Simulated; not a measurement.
LiNbO₃ at a changed volume: ⁹³Nb nuclear quadrupole resonance

Cell: a structure deposited in the COD, relaxed with PBE at fixed cell and then changed (volume scaled by 1.04, ions relaxed).

```cif
data_LiNbO3
_symmetry_space_group_name_H-M 'R3c:H'
_symmetry_Int_Tables_number 161
_cell_length_a 5.2180
_cell_length_b 5.2180
_cell_length_c 14.0478
_cell_angle_alpha 90.000
_cell_angle_beta 90.000
_cell_angle_gamma 120.000
loop_
_atom_site_label
_atom_site_type_symbol
_atom_site_symmetry_multiplicity
_atom_site_Wyckoff_symbol
_atom_site_fract_x
_atom_site_fract_y
_atom_site_fract_z
Li Li 6 a 0.0000 0.0000 0.7233
Nb Nb 6 a 0.0000 0.0000 0.0039
O O 18 b 0.6745 0.7160 0.6078
```

One atom of each set is listed; the run and its k-mesh use a cell of 10 atoms with edges of 5.57, 5.57, 5.57 Å.

Computed with an electronic-structure code: DFT, PBE, plane waves and PAW, scalar-relativistic, 420 eV cutoff, Γ-centred 7×7×7 k-points, Fermi–Dirac smearing 0.02 eV.

⁹³Nb: I = 9/2, Q = -320.0 mb (year-2017 value). Static lattice, zero field.

**Question.** Predict the zero-field ⁹³Nb lines of each site.

**Answer.** For I = 9/2 and η = 0 the lines are |C_Q|/24 times 1, 2, 3 and 4; η shifts the lowest up most.

```json
{"site": "Nb", "atoms": "2", "V_zz (10²¹ V/m²)": "3.14", "C_Q (MHz)": "-24.3", "η": "0.00", "line frequencies (MHz)": "1.01, 2.03, 3.04, 4.05"}
```

An axis of threefold or higher order runs through Nb, so V_zz lies along it and η is zero.

Without spin–orbit coupling (the program notes it for Nb) the gradients can shift by some per cent, and by up to a factor of two, as the program warns.

Cost: the run behind this (10 atoms in its input) took 29 s of wall time on 4 threads of Intel Xeon Platinum 8259CL (Skylake/Cascade Lake), with a peak memory of 0.64 GiB. Launch command: `dft run input.yaml --threads 4 --pin off --max-ram 8192MiB --backend cpu --events-out ev --progress --plain --runs-dir out`. The host was shared, and the program was a development build.
